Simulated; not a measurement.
**Turning moments in Fe**

We look at Fe: an unrelaxed test cell, picked because its SCF is hard, with 6 atoms per cell.

```
Fe
1.0
     2.86027    0.00000    0.00000
     0.00000    2.86027    0.00000
     0.00000    0.00000    8.58080
Fe
6
Direct
  0.00000 0.00000 0.00000
  0.50000 0.50000 0.16667
  0.00000 0.00000 0.33333
  0.50000 0.50000 0.50000
  0.00000 0.00000 0.66667
  0.50000 0.50000 0.83333
```

Numbers behind element symbols give the atom's place in this list.

These are results of a development build ahead of 0.2.0, DFT, PBE, PAW (an earlier, harder data set), plane waves, scalar-relativistic, not measurements.

* Plane-wave cutoff: 844 eV
* k-point mesh: 4×4×2 (Γ-centred)
* Occupations: Gaussian smearing, 0.1 eV
* Valence electrons: 96

Site vectors of these older runs were integrated over wider regions than atomic spheres, and need not add up to the total.

The mesh is coarse, so energy differences (and at times their sign) aren't converged.

Spins are non-collinear; moments are vectors (x, y, z) in μB. Without spin–orbit coupling a common rotation of all moments costs nothing, so only their relative directions matter.

Default search: extra SCF cycles where an unstable direction or a doubtful shell filling shows. With a search on, the program may also reshape the start on open shells.

A converged state need not be the lowest one of the cell; “lowest” counts the 2 runs made.

| starting vectors | settings | outcome | final moments | F − F(lowest) (meV/atom) |
| --- | --- | --- | --- | --- |
| Fe1 (1.98, 1.25, -0.52), Fe2 (-0.62, -0.90, -2.14), Fe3 (-0.46, -1.88, 1.42), Fe4 (2.00, 1.02, 0.84), Fe5 (0.62, -1.47, 1.79), Fe6 (-1.23, 0.01, -2.06) | default search for lower states | not converged after 100 iterations | - | - |
| Fe1 (1.98, 1.25, -0.52), Fe2 (-0.62, -0.90, -2.14), Fe3 (-0.46, -1.88, 1.42), Fe4 (2.00, 1.02, 0.84), Fe5 (0.62, -1.47, 1.79), Fe6 (-1.23, 0.01, -2.06) | preconditioner LDOS, default search for lower states | converged in 50 iterations | Fe1 (1.27, -1.50, -0.71), Fe2 (1.27, -1.50, -0.71), Fe3 (1.27, -1.50, -0.71), Fe4 (1.27, -1.50, -0.71), Fe5 (1.27, -1.50, -0.71), Fe6 (1.27, -1.50, -0.71) μB (all parallel) | 0.0 |

Cost: of two timed runs behind this (inputs of 6 atoms; 1 unconverged or failed), the shorter lasted 2.1 min of wall time and the longer 4.2 min, on 4 threads (processor not recorded).
